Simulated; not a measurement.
Method: DFT PBE, scalar-relativistic, plane waves, PAW, and for the lanthanide a 4f-in-core norm-conserving potential. Settings: cutoff 690 eV, Γ-centred meshes spaced at most about 0.3 Å⁻¹, and about 0.25 Å⁻¹ or finer for metals (2π included), Gaussian smearing. No spin polarisation.

Each guess is relaxed in cell and atoms at zero pressure, on a coarse mesh first where it starts far from rest and then on a converged one. The steps can't lower the symmetry of the start, but it can rise. Energies are static (0 K, no zero-point motion).

Two unrelaxed guesses for TmF4:

Guess 1.

```
CELL_PARAMETERS angstrom
4.40543 0.00000 0.00000
0.00000 4.40543 0.00000
0.00000 0.00000 4.40543
ATOMIC_POSITIONS crystal
Tm 0.50000 0.50000 0.50000
F 0.10915 0.10915 0.10915
F 0.89085 0.89085 0.10915
F 0.89085 0.10915 0.89085
F 0.10915 0.89085 0.89085
```

Guess 2.

```
CELL_PARAMETERS angstrom
0.00000 3.60408 3.60408
3.60408 0.00000 3.60408
3.60408 3.60408 0.00000
ATOMIC_POSITIONS crystal
Tm 0.00000 0.00000 0.00000
F 0.88000 0.88000 0.36000
F 0.88000 0.36000 0.88000
F 0.36000 0.88000 0.88000
F 0.88000 0.88000 0.88000
```

Question: Do they relax into the same structure? If not, which is lower?

Answer: No. Guess 1 ends lower, by 91 meV/atom. Guess 1: P-43m at 17.1 Å³/atom → P-43m at 17.0 Å³/atom; Guess 2: F-43m at 18.7 Å³/atom → F-43m at 36.2 Å³/atom. Counting F atoms around Tm (those within 1.25 times the shortest such distance or 1.15 times the sum of covalent radii, 1.27 where that leaves under three), the end of guess 1 and the end of guess 2 both have Tm 4. End of guess 1. Conventional cell: a = 4.397 Å. Tm is surrounded by 4 F at 2.02 Å; around F lies 1 Tm at 2.02 Å. End of guess 2. Conventional cell: a = 8.981 Å. Around Tm lie 4 F at 2.01 Å; around F lies 1 Tm at 2.01 Å.

Ends held by symmetry can be saddle points. Neither end is the lowest form computed: that has space group Im-3m (No. 229) and lies 0.36 eV/atom below the better end. No dispersion correction is applied, so the spacing and binding between layers, chains or molecules are poorly described (F-43m), and this can change margins and order among such cells. In P-43m, F-43m an odd number of valence electrons (the lanthanide is held trivalent, its 4f shell in the core) allows no gap without spin; another valence of the lanthanide, a larger cell or a magnetic state could open one. A magnetic state wasn't ruled out in cells without spin, among them P-43m, F-43m. Some structure types and database cells were kept out of the candidates from the start, so a known form may be missing.

The lanthanide is trivalent by construction, without f bands, f moments or other valences.
